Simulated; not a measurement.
A crystal relaxed with r2SCAN in a PAW code has space group Cm (No. 8) and a = 16.041 Å, b = 2.526 Å, c = 4.771 Å, β = 95.0°.

| atom | site | x | y | z |
| --- | --- | --- | --- | --- |
| Xx | 2a | 0.1690 | 0.5000 | 0.6054 |
| B | 2a | 0.4593 | 0.0000 | 0.2248 |
| B | 2a | 0.0946 | 0.0000 | 0.0893 |
| B | 2a | 0.3465 | 0.5000 | 0.8406 |
| O | 2a | 0.3858 | 0.0000 | 0.9378 |
| O | 2a | 0.0395 | 0.5000 | 0.0937 |
| O | 2a | 0.1506 | 0.0000 | 0.3384 |
| O | 2a | 0.2773 | 0.5000 | 0.6841 |
| O | 2a | 0.4450 | 0.5000 | 0.3521 |
| O | 2a | 0.1325 | 0.0000 | 0.8336 |

r2SCAN gives an indirect gap of 5.628 eV, from A to Γ; the least direct gap is 5.634 eV at Γ. Least and direct gap differ so little that the kind isn't settled. The HSE06 gap is indirect, 6.90 eV (A to Γ), below the direct gap of 6.91 eV at Γ. Least and direct gap differ so little that the kind isn't settled. The PBE0 gap is indirect, 7.67 eV (A to Γ), below the direct gap of 7.68 eV at Γ. Least and direct gap differ so little that the kind isn't settled. Meshes: r2SCAN 10×10×6, HSE06 6×6×4, PBE0 6×6×4. r2SCAN's ε∞ is 2.6, 2.7 and 2.4 along x, y and z.

**Question.** Which element is Xx?
A. Ga
B. Al
C. Tl
D. In

**Answer.** B. Xx is Al: AlB3O6 on the sites of β-Ga2O3 (relaxed group Cm). Al is surrounded by 5 O at 1.74–1.80 Å; B is surrounded by 4 O at 1.43–1.73 Å; B is surrounded by 4 O at 1.41–1.54 Å; B is surrounded by 3 O at 1.28–1.47 Å; O is surrounded by 3 B at 1.47–1.73 Å; O is surrounded by 3 B at 1.48–1.54 Å; O is surrounded by 1 B at 1.43 Å and 2 Al at 1.80 Å; O is surrounded by 1 B at 1.28 Å and 1 Al at 1.74 Å (further sites aren't listed).

Simulation only: spin-unpolarised, and no claim that this is the phase found in nature.

The meshes of the hybrids are coarse, so their gaps aren't converged to the digits shown.

Cost: 7 timed runs behind this (inputs of 10 atoms) took 12 s to 5.4 min of wall time each (median 2.8 min), on 4 threads of Intel Xeon Platinum 8375C (Ice Lake). Among them: PBE band structure, 12 s; r2SCAN single point, 24 s; PBE0 single point, 2.8 min; HSE06 single point, 2.8 min; r2SCAN relaxation, 3.7 min; PBE relaxation, 5.4 min. Launch command: `dft run input.yaml --threads 4 --pin off --max-ram 6451MiB --backend cpu --events-out ev --progress --plain --runs-dir out`. This isn't a like-for-like benchmark. The hosts were shared with other jobs. The program was a development build.
